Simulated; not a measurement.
**Cost of a DFT run on TaNO**

```yaml
crystal:
  lattice:
    - [4.99, 0.0, 0.0]
    - [0.0, 5.05, 0.0]
    - [-0.88509, 0.0, 4.9703964]
  atoms:
    - { symbol: Ta, position: [0.2937587584, 0.0456425054, 0.2158613039] }
    - { symbol: Ta, position: [0.7062412416, 0.5456425054, 0.2841386961] }
    - { symbol: Ta, position: [0.7062412416, 0.9543574946, 0.7841386961] }
    - { symbol: Ta, position: [0.2937587584, 0.4543574946, 0.7158613039] }
    - { symbol: "N", position: [0.4428338356, 0.7558993651, 0.4797965817] }
    - { symbol: "N", position: [0.5571661644, 0.2558993651, 0.0202034183] }
    - { symbol: "N", position: [0.5571661644, 0.2441006349, 0.5202034183] }
    - { symbol: "N", position: [0.4428338356, 0.7441006349, 0.9797965817] }
    - { symbol: O, position: [0.0620946046, 0.3258170329, 0.3467165315] }
    - { symbol: O, position: [0.9379053954, 0.8258170329, 0.1532834685] }
    - { symbol: O, position: [0.9379053954, 0.6741829671, 0.6532834685] }
    - { symbol: O, position: [0.0620946046, 0.1741829671, 0.8467165315] }
kpoints:
  mp_grid: { grid: [6, 6, 6] }
scf:
  occupations: { method: fermi_dirac, width: 0.02 }
hamiltonian:
  xc: pbe
  pseudopotentials: { kind: paw }
output:
  forces: true
  stress: true
  populations: true
  efg:
    quadrupole_moments_barn: { Ta: 3.17, "N": 0.02044, O: -0.02558 }
    contact_densities: true
  write_density: true
  write_potential: true
  elf: true
  volumetric_format: npy
relax:
  f_tol: 0.02
  max_steps: 60
```

```sh
dft run input.yaml --threads 4 --pin off --max-ram 8192MiB --backend cpu --events-out ev --progress --plain --runs-dir out
```

It runs on 4 threads of Intel Xeon Platinum 8259CL CPU @ 2.50GHz (Skylake/Cascade Lake) (x86_64; 16 cores open to the job, memory cap 8.0 GiB, no GPU), a shared host with a load of 0.7 a core.

Problem. How much time and memory should be set aside?

Solution. About 54 s of wall time (3.3 min of CPU time) and 0.95 GiB. The run holds 96 valence electrons in 60 bands, about 2457 plane waves a k-point and 80 irreducible k-points, and took 29 SCF iterations, over 6 ionic steps. Times on a shared host vary by tens of per cent.
